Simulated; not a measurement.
# Equation of state of niobium, simple cubic

These are results of an electronic-structure code, DFT, PBE, plane waves (420 eV) with PAW, scalar-relativistic, not measurements.

The cell is scaled uniformly from the relaxed one, with fractional coordinates and shape fixed. Energies are extrapolated to zero smearing, pressures are those at the given smearing. Magnetic state: spin not included.

```tsv
V (Å³/atom)	E − E₀ (meV/atom)	P (GPa)
17.719	137.4	21.04
18.525	54.4	12.40
19.330	11.1	5.35
20.136	0.2	-0.40
20.941	15.7	-5.09
21.747	52.8	-8.93
22.552	107.5	-12.06
```

(1) Fit a third-order Birch-Murnaghan equation.

Results:

(1) V₀ = 20.04 Å³/atom, B₀ = 133 GPa, B₀′ = 4.0.

Time and hardware: 7 timed runs behind this (PBE equation of state) took 1.7 to 2.3 s of wall time each (median 2.2 s), on one thread of Intel Xeon Platinum 8259CL (Skylake/Cascade Lake). Shared hosts; development build.
